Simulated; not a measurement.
# KI: a single-point run

Wanted: a converged single-point run for KI, and a check of what comes out. The structure is shown as the input types it. The cell is built on a prototype (zincblende) and needn't be the phase found in nature.

Program: an electronic-structure code. Level of theory: density functional or hybrid calculation with the settings of its input, plane waves (as first typed). These are calculated values, not measurements.

4 further runs of the same task are left out: 1 for a known fault of the program, 3 that didn't finish.

### 1 The structure to begin with

It takes space group F-43m (No. 216, cubic). Conventional cell: a = 7.932 Å, b = 7.932 Å, c = 7.932 Å, α = 90.00°, β = 90.00°, γ = 90.00°. Around K (site symmetry -43m) lie 4 I at 3.43 Å. I (site symmetry -43m) has 4 K at 3.43 Å as nearest neighbours.

As a file:

```xyz
2
Lattice="0.0000 3.9659 3.9659 3.9659 0.0000 3.9659 3.9659 3.9659 0.0000" Properties=species:S:1:pos:R:3 pbc="T T T"
K     0.0000    0.0000    0.0000
I     1.9829    1.9829    1.9829
```

### 2 The run

File input.yaml:

```yaml
crystal:
  lattice:
    - [0.0, 3.96589425, 3.96589425]
    - [3.96589425, 0.0, 3.96589425]
    - [3.96589425, 3.96589425, 0.0]
  atoms:
    - { symbol: K, position: [0.0, 0.0, 0.0] }
    - { symbol: I, position: [0.25, 0.25, 0.25] }
kpoints:
  mp_grid: { grid: [4, 4, 4] }
hamiltonian:
  xc: pbe
scf:
  occupations: { method: fixed }
  n_extra_bands: 4
  max_iter: 67
output:
  forces: true
  stress: true
  eigenvalues: true
basis:
  ecutwfc: 40
```

Run with:

```bash
dft run input.yaml --threads 4 --pin off --max-ram 3686MiB --backend cpu --events-out ev --progress --plain --runs-dir out
```

**Question.** How will this run end, and is anything wrong with its input?

The run converged and reported no error, with warnings (band overlap at count, cutoff below recommended, metallic iterate). It gives a pressure of -36 GPa, which is large.

The suspect setting: basis.ecutwfc is 40. The basis cutoff is far too low: the plane waves can't represent the orbitals near the cores. The potentials' recommended cutoff is 420 eV.

The test: delete basis.ecutwfc (the default then holds).

Cost: of two timed runs behind this (inputs of 2 atoms), the shorter needed 0.26 s of wall time and the longer 0.98 s, on 4 threads (processor not recorded). For example: PBE single point, 0.98 s. The program was a development build.
